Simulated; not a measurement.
Level: r2SCAN, collinear spin; 500 eV; 5×5×8 Γ-centred mesh; gaussian occupations (width 0.0129 eV); the program, fixed geometry.

Computed maps in the lattice plane spanned by a (left to right, 4.61 Å, 14 points from zero) and b (bottom to top, 4.61 Å, 14 points from zero), 90° apart, at height 0.000 along c. The fields are smooth PAW ones with compensation charges, not the true ones near nuclei.

Valence density. Digits on a logarithmic scale: 0 up to 0.03 e/Å³, each further digit a factor of 1.6, 9 from 1.3 e/Å³ up:
```
99974212355799
99853224678889
77542235899987
44322246999985
32222246999975
11234445799863
12456655566542
13689975444321
35799996422222
45899996422234
77899985322457
99888764223589
99975532124799
99974311134799
```

Q: The cell is RhO2. Which atoms lie within 0.2 Å of this plane, and where (fractions of a and b)?

A: Rh at (0.00, 0.00), O at (0.30, 0.30), O at (0.70, 0.70). The whole cell:
```
Rh O
1.0
     4.61015    0.00000    0.00000
     0.00000    4.61015    0.00000
     0.00000    0.00000    3.03049
Rh O
2 4
Direct
  0.00000 0.00000 0.00000
  0.50000 0.50000 0.50000
  0.30400 0.30400 0.00000
  0.69600 0.69600 0.00000
  0.80400 0.19600 0.50000
  0.19600 0.80400 0.50000
```

Magnetic state (reached from a saved solution, and it need not be the lowest): Rh1 up, Rh2 up.

Origin: a known structure type with other elements, at an estimated volume, so it need not be a known compound.

The run behind this (6 atoms in its input) took 94 s (wall time) on one thread (processor not recorded). The program was a development build.
